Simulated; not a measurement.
# Cd3Se2 polymorphs, one row open

All numbers below come from DFT PBE, scalar-relativistic, plane waves, PAW. All cells share a 420 eV cutoff and Γ-centred k meshes spaced at most about 0.3 Å⁻¹ (about 0.25 or finer for metals, 2π included). No spin polarisation.

All energies are static (0 K, no zero-point motion). Rows are sorted by volume; energies count from the lowest form computed. Coordination counts Se atoms around Cd (those within 1.25 times the shortest such distance or 1.15 times the sum of covalent radii, 1.27 where that leaves under three; a slash parts the counts of unlike sites). The table shows 5 of 6 forms computed.

```
row      form    source  atoms  coordination  V (Å³/atom)  gap on mesh (eV)  ΔE (meV/atom)
  1    P4/nmm  invented     10      Cd 1/5/6         25.0                 0             17
  2  P6_3/mmc  invented     10        Cd 3/6         25.2                 0            167
  3  P6_3/mmc  invented     10        Cd 3/6         26.6              0.10              0
  4     P-3m1  invented      5        Cd 3/6         26.9                 0              ?
  5      P3m1  invented      5      Cd 1/3/4         29.8                 0             44
```

The cell of row 4:

```cif
data_structure
_symmetry_space_group_name_H-M 'P-3m1'
_symmetry_Int_Tables_number 164
_cell_length_a 4.0907
_cell_length_b 4.0907
_cell_length_c 9.2851
_cell_angle_alpha 90.000
_cell_angle_beta 90.000
_cell_angle_gamma 120.000
_cell_volume 134.56
loop_
_atom_site_label
_atom_site_type_symbol
_atom_site_symmetry_multiplicity
_atom_site_Wyckoff_symbol
_atom_site_fract_x
_atom_site_fract_y
_atom_site_fract_z
_atom_site_occupancy
Cd1 Cd 2 c 0.00000 0.00000 0.35438 1
Cd2 Cd 1 a 0.00000 0.00000 0.00000 1
Se1 Se 2 d 0.66667 0.33333 0.82084 1
```

Question: Estimate the missing energy, and say where the row ranks.

Answer: 31 meV/atom, which puts it above row 1 and below row 5. Counting Se atoms around Cd, row 4 and the lowest form (row 3) both have Cd 3/6.

An observed structure of this formula, if there is one, may be missing.

For metals, differences of a few meV/atom aren't resolved. Kohn–Sham gaps at this level usually fall short of measured ones. Cells relaxed within their symmetry can be saddle points. Some candidate types were left out of the draw beforehand, so a known form may be missing.

The shared Cd 3/6 count doesn't fix the energy: row 2 has it too, yet lies 167 meV/atom above row 3, whereas row 4 is put at only 31. What the count leaves out is bonding between the metal atoms. With selenium as selenide, Cd3Se2 has two electrons per formula unit more than all-Cd(II) would allow. In row 4 the three-coordinate Cd1 atoms face each other in pairs along c, close enough for a Cd–Cd σ bond built mainly from 5s orbitals. This suggests a Cd(I)–Cd(I) dumbbell beside octahedral Cd(II), which balances the charges. Such pairing permits a gap but doesn't guarantee one, since the bands can still overlap, as the zero gap of row 4 indicates. Row 3 may owe its low energy to similar pairs, and row 2 its high energy to less favourable Cd–Cd contacts, but that would need their coordinates. The ranking among polymorphs also leaves open whether any of them would survive decomposition into CdSe and cadmium metal.
